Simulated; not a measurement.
# WSe2: a single-point run

The task is a single-point run on WSe2. The structure is shown as the input types it. The cell is built on a prototype (fluorite) and needn't be the phase found in nature.

Program: an electronic-structure code. Level of theory: density functional or hybrid calculation with the settings of its input, plane waves (as first typed). These are calculated values, not measurements.

10 further runs of the same task are left out: 2 for a known fault of the program, 8 that didn't finish.

### Step 1. The starting structure

The structure is cubic, space group Fm-3m (No. 225). The conventional cell has a = 6.185 Å, b = 6.185 Å, c = 6.185 Å, α = 90.00°, β = 90.00°, γ = 90.00°. W (site symmetry m-3m) has 8 Se at 2.68 Å as nearest neighbours. Around Se (site symmetry -43m) lie 4 W at 2.68 Å.

As a file:

```cif
data_structure
_symmetry_space_group_name_H-M 'P 1'
_symmetry_Int_Tables_number 1
_cell_length_a 4.3734
_cell_length_b 4.3734
_cell_length_c 4.3734
_cell_angle_alpha 60.000
_cell_angle_beta 60.000
_cell_angle_gamma 60.000
_cell_volume 59.15
loop_
_atom_site_label
_atom_site_type_symbol
_atom_site_fract_x
_atom_site_fract_y
_atom_site_fract_z
_atom_site_occupancy
W1 W 0.00000 0.00000 0.00000 1
Se1 Se 0.25000 0.25000 0.25000 1
Se2 Se 0.75000 0.75000 0.75000 1
```

### Step 2. The run

input.yaml

```yaml
crystal:
  lattice:
    - [0.0, 3.0924832564, 3.0924832564]
    - [3.0924832564, 0.0, 3.0924832564]
    - [3.0924832564, 3.0924832564, 0.0]
  atoms:
    - { symbol: W, position: [0.0, 0.0, 0.0] }
    - { symbol: Se, position: [0.25, 0.25, 0.25] }
    - { symbol: Se, position: [0.75, 0.75, 0.75] }
kpoints:
  mp_grid: { grid: [4, 4, 4] }
hamiltonian:
  xc: hse06
scf:
  occupations: { method: fermi_dirac, width: 0.02 }
  n_extra_bands: 4
  max_iter: 64
output:
  forces: true
  stress: true
  eigenvalues: true
basis:
  ecutwfc: 160
```

Started as:

```console
$ dft run input.yaml --threads 4 --pin off --max-ram 3686MiB --backend cpu --events-out ev --progress --plain --runs-dir out
```

Q: Will this input give a usable result? If not, why, and what should change?

This run ends as converged, with warnings (cutoff below recommended, filled band counts differ across k points, stress exchange threshold loose). Its log warns: «basis.ecutwfc = 160 eV is below the records' recommended 420 eV ...»

Look at the input: basis.ecutwfc is 160. The cutoff lies far under what these potentials need. The potentials' recommended cutoff is 420 eV.

To check: delete basis.ecutwfc (the default then holds).

Of two timed runs behind this (inputs of 3 atoms), the shorter took 5.4 s of wall time and the longer 9.6 s, on 4 threads (processor not recorded). Of these: HSE06 single point, 9.6 s. The program was a development build.
